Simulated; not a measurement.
Crystal: TePd.

```
CELL_PARAMETERS angstrom
4.03477 0.00000 0.00000
-2.01739 3.49422 0.00000
0.00000 0.00000 3.93774
ATOMIC_POSITIONS crystal
Pd 0.00000 0.00000 0.00000
Te 0.66667 0.33333 0.50000
```

Measurements of this composition are mostly on another form, of space group No. 194.

Base run:

* Program: an electronic-structure code
* Functional: PBEsol
* Potentials or basis: built-in PAW
* Cutoff: 420 eV (not typed: the program's choice for these potentials)
* k mesh: 5 × 5 × 5
* Occupations: gaussian, width 0.05 eV
* Spin: collinear spin, program default start
* Hubbard terms: Pd d U = 4 eV

Its results: band gap on the k mesh none (metal or under the smearing width); pressure -14.1 GPa; net moment 0.00 μB per cell.

**Question.** The run is repeated on the same cell with these changes: functional from PBEsol to LDA. What comes out?

**Answer.** Band gap on the k mesh none (metal or under the smearing width); pressure -15.7 GPa; net moment 0.00 μB per cell.

LDA binds more tightly than PBEsol, so the same cell stands under less pressure.

Caveats: the magnetic or orbital state may not be the lowest; the PAW data sets come from PBE, with cores solved anew for the run's functional, which leaves a small shift of forces and pressure; the U is typed as a test and isn't derived for this compound.

Wall times with 2 atoms in the input: LDA+U single point, 2.1 s; PBEsol+U single point, 2.5 s. They ran on 2 threads of Arm Neoverse V2. Launch command: `dft run input.yaml --threads 2 --pin off --max-ram 5632MiB --backend cpu --events-out ev --progress --plain --runs-dir out`. Each time covers all that its run computed. The hosts were shared, so the times are rough. The program was a development build.
